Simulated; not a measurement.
Input

```yaml
crystal:
  lattice:
    - [-1.4526291116, 1.4526291116, 1.4526291116]
    - [1.4526291116, -1.4526291116, 1.4526291116]
    - [1.4526291116, 1.4526291116, -1.4526291116]
  atoms:
    - { symbol: Cu, position: [0.0, 0.0, 0.0] }
hamiltonian:
  xc: pbesol
  pseudopotentials:
    kind: paw
    paw:
      Cu: "pseudopotentials/Cu.paw"
basis:
  ecutwfc: 420
  fft_grid_basis: typed
kpoints:
  mp_grid: { grid: [17, 17, 17], shift: [0, 0, 0] }
magnetization:
  spin_polarized: false
scf:
  occupations: { method: fermi_dirac, width: 0.1 }
  lower_state_search: "off"
output:
  stress: true
  write_density: true
  write_potential: true
  elf: true
  volumetric_format: npy
```

Terminal output

```
Warning: the record states the generating functional pbe (its physics header spells it `PBE`), which answers neither for hamiltonian.xc's functional nor for the pbesol family's — results may be inconsistent (PPs are generated against a specific XC)
Engine: dft, x86_64-unknown-linux-gnu
Pseudopotentials: kind: paw
Pseudopotential: Cu, paw, valence charge 19, recommended cutoff 420 eV (normal) 
Functional definition: PBEsol
  exchange = pbesol_x
  correlation = pbesol_c
Crystal: 1 atoms, lattice volume = 12.261 Å³
Basis set: ecut = 420 eV, 225 PW (Γ)
Bands: 14, of which v1, the nominal top of the filled ones, is band 10 counted from 1 (9 counted from 0)
Symmetry: 48 space group operations
Space group: Im-3m (ITA 229), of the structure as read, at distance tolerance 2.3e-5 Å
k-points: 165 of 4913
Non-local potential: Cu, projectors of the file, l = 0: 3, l = 1: 2, l = 2: 3, l = 3: 1
PAW form: soft (Blöchl's): semilocal exchange-correlation on the pseudo side does not see the compensation charge
PAW frozen core: Cu, regenerated for the run's functional, and the local potential with it (the file was generated under x = pbe(κ = 0.804, μ = 0.2195149727645171), c = pbe(β = 0.06672455060314922))
PAW one-centre angular grid: Cu, 590 points (default); XC on 64 Gauss nodes
Initial density: superposition of atomic densities (neutral atoms: chi_scale 0, normalization atom), corrected by the library's trained network
Initial wavefunctions: pseudopotential atomic-orbital guess
Functional: x = pbesol(κ = 0.804, μ = 0.12345679012345678), c = pbesol(β = 0.046)
SCF iter   1: F=—  HF=-6588.716273 eV  |F-HF|=—  |Δ(HF+E_count)|=         —  Δρ=2.12e-2  dr2=2.92e-2  ethr=1.77e-3  ⟨swp⟩=5.4  Hψ=11524  notcnv=0
SCF iter   2: F=—  HF=-6588.709679 eV  |F-HF|=—  |Δ(HF+E_count)|=   6.59e-3  Δρ=7.71e-4  dr2=1.41e-5  ethr=1.54e-4  ⟨swp⟩=2.9  Hψ=5025  notcnv=0  defer=29
SCF iter   3: F=—  HF=-6588.709700 eV  |F-HF|=—  |Δ(HF+E_count)|=   2.10e-5  Δρ=9.66e-4  dr2=4.89e-5  ethr=7.42e-8  ⟨swp⟩=2.0  Hψ=3869  notcnv=0  defer=29
SCF iter   4: F=—  HF=-6588.709727 eV  |F-HF|=—  |Δ(HF+E_count)|=   2.75e-5  Δρ=1.26e-4  dr2=7.87e-7  ethr=7.42e-8  ⟨swp⟩=2.0  Hψ=3177  notcnv=0  defer=29
iter 5 did not close the SCF: its close was put off for the readings that it lacked (scf_convergence_deferred on its scf_iter line)
SCF iter   5: F=-6588.709728 eV  HF=-6588.709728 eV  |F-HF|=1.50e-9  |Δ(HF+E_count)|=   4.31e-7  Δρ=6.83e-6  dr2=2.03e-9  ethr=4.14e-9  ⟨swp⟩=1.0  Hψ=2279  notcnv=0  defer=29
SCF iter   6: F=-6588.709728 eV  HF=-6588.709728 eV  |F-HF|=1.82e-12  |Δ(HF+E_count)|=   1.85e-9  Δρ=1.84e-7  dr2=1.89e-12  ethr=1.07e-11  ⟨swp⟩=5.0  Hψ=11563  notcnv=0
SCF 1 converged in 6 iterations: F = -6588.709728 eV  dr2 = 1.89e-12
SCF converged after 6 iterations
Free energy (F): -6588.709728 eV
Harris-Foulkes:  -6588.709728 eV  (|F-HF|=1.82e-12)
Internal energy: -6588.700316 eV  (E = F + TS)
E sigma→0 (E₀):  -6588.705022 eV
Entropy (-TS):   -0.009411 eV (-9.411 meV/atom)
Fermi energy:    15.757400 eV
--- Per-component energies (eV) ---
  E_band       = -374.281684
  E_kinetic    = 299.593080
  E_local      = -4118.072887  (includes V_loc(G=0)·N_el)
  E_nonlocal   = 392.202259
  E_hartree    = 1808.744469
  E_xc         = -88.605149
  E_vxc        = -114.827876  (∫ρ·V_xc dr)
  E_paw        = -1626.995010  (= ΣΔE_a)
  E_vpaw       = -450.665522  (= ΣTr[D̂ρ^β])
  E_aug_tail   = 0.000209  (compensation charges beyond the density's cutoff)
  E_ewald      = -3255.773490
  E_core_change = 0.206202  (= ΣΔE_core)
  E_smearing   = -0.009411  (= −TS)
  E_closure    = -0.000000  (closes the sum)
  Σ components = -6588.709728   (vs F -6588.709728, Δ=0.00e0)
--- Stress (GPa, compression-positive) ---
      -10.458325      -0.000000       0.000000
       -0.000000     -10.458325       0.000000
       -0.000000       0.000000     -10.458325
  P = ⅓ Tr σ = -10.4583 GPa (-104.583 kbar)
--- Band table (eV; the first three rows and the last of 165) ---
  k-point 0: bands = ["-96.3696", "-53.8392", "-53.8392", "-53.8392", "6.6379", "12.8283", "12.8283", "12.8283", "13.8083", "13.8083", "40.4775", "40.4775", "40.4775", "43.0524"]
  k-point 1: bands = ["-96.3691", "-53.8425", "-53.8404", "-53.8391", "6.7680", "12.8044", "12.8274", "12.8774", "13.7849", "13.8101", "38.8952", "40.0508", "40.1018", "41.6380"]
  k-point 2: bands = ["-96.3679", "-53.8520", "-53.8438", "-53.8391", "7.1534", "12.7365", "12.8189", "13.0206", "13.7286", "13.8160", "35.8916", "38.7306", "39.3433", "39.7574"]
  k-point 164: bands = ["-96.3467", "-53.9133", "-53.9129", "-53.9129", "11.3960", "11.4006", "14.3043", "14.3043", "14.3274", "23.1374", "23.8382", "23.8382", "29.1418", "29.5179"]
```

Time and hardware: the PBEsol equation of state behind this took 1.1 s (wall time) on 2 threads of Intel Xeon 6975P-C (Granite Rapids). The host was shared with other jobs. The program was a development build.
